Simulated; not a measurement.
Input of a run:

input.yaml

```yaml
crystal:
  lattice:
    - [0.0, 2.41751191, 2.41751191]
    - [2.41751191, 0.0, 2.41751191]
    - [2.41751191, 2.41751191, 0.0]
  atoms:
    - { symbol: Si, position: [0.0, 0.0, 0.0] }
    - { symbol: C, position: [0.5, 0.5, 0.5] }
hamiltonian:
  xc: pbe
  pseudopotentials: { kind: paw }
kpoints:
  mp_grid: { grid: [10, 10, 10] }
scf:
  occupations: { method: fermi_dirac, width: 0.05 }
output:
  forces: true
  stress: true
  eigenvalues: true
relax:
  f_tol: 0.01
  max_steps: 40
  cell: { stress_tol: 0.05 }
```

Potentials or basis: built-in PAW.

Command:

```bash
$ dft run input.yaml --threads 2 --pin off --max-ram 5632MiB --backend cpu --events-out ev --progress --plain --runs-dir out
```

Problem. Estimate the relaxed cell.

Solution. a = 2.871 Å, b = 2.871 Å, c = 2.871 Å, α = 60.00°, β = 60.00°, γ = 60.00°.

Problem. Predict the band gap on the k mesh.

Solution. None (metal or under the smearing width).

Problem. What does it give for the relaxed volume?

Solution. 8.37 Å³/atom.

Final structure:
```xyz
2
Lattice="0.0000 2.0303 2.0303 2.0303 0.0000 2.0303 2.0303 2.0303 0.0000" Properties=species:S:1:pos:R:3 pbc="T T T"
Si    0.0000    0.0000    0.0000
C     2.0303    2.0303    2.0303
```

Caveat: the volume moved by over 15 %.

The PBE cell relaxation behind this (2 atoms in its input) took 4 s of wall time on 2 threads of Arm Neoverse V2, with a peak memory of 0.28 GiB. The host was shared, and the program was a development build.
